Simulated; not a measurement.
**Notes on YbNiS2**

```yaml
crystal:
  lattice:
    - [4.15386, -0.01129, -0.06822]
    - [-0.01129, 4.15012, 0.00176]
    - [-0.13695, 0.00353, 8.48033]
  atoms:
    - { symbol: S, position: [0.71269, 0.23846, 0.50581] }
    - { symbol: S, position: [0.27673, 0.71908, 0.48991] }
    - { symbol: S, position: [0.34195, 0.19492, 0.12907] }
    - { symbol: S, position: [0.74043, 0.75879, 0.83631] }
    - { symbol: Yb, position: [0.27395, 0.24207, 0.81309] }
    - { symbol: Yb, position: [0.75594, 0.77033, 0.19161] }
    - { symbol: Ni, position: [0.28025, 0.27260, 0.41977] }
    - { symbol: Ni, position: [0.79219, 0.72762, 0.61496] }
```

Level: PBE, collinear spin; 420 eV; 4×4×2 (shifted by 0, 0.5, 0.5 steps) mesh; gaussian occupations (width 0.1298 eV); the program, fixed geometry.

The state carries no moments; the state need not be the lowest.

Question: What does the stress say?

Answer: The pressure is 9.4 GPa (compression positive), so with the atoms held at these fractions the cell would first expand; the forces are large, so a full relaxation may end otherwise. The principal stresses 3.4, 11.0, 13.9 GPa differ, so its shape would change too.

Question: What is the formation energy?

Answer: -0.83 eV an atom against the elements' usual phases (free molecules for gases, crystals otherwise, with no correction for O₂ or N₂), so it is bound against them; other compounds may still compete. Relaxing would lower it.

Question: Where is the largest force?

Answer: The largest is on S4: 6.00 eV/Å, components (-0.23, 0.16, 5.99). It makes 174° with the line to a nearest neighbour, Ni8 at 1.90 Å, pointing away from it.

Question: What happens at the Fermi level?

Answer: It is a metal on this mesh, though the bands barely overlap, with about 17 states/eV a cell as the mean within 0.25 eV of the Fermi level, mostly Yb f (74 %) and S p (12 %).

Origin: a cell with some sites substituted, so it need not be a known compound. Caveats: the k mesh is coarse if the cell is a metal; atoms or cell far from equilibrium; f levels without a U or exact exchange are poorly placed.

Timing: the run behind this (8 atoms in its input) took 84 s on one thread (processor not recorded). The program was a development build.
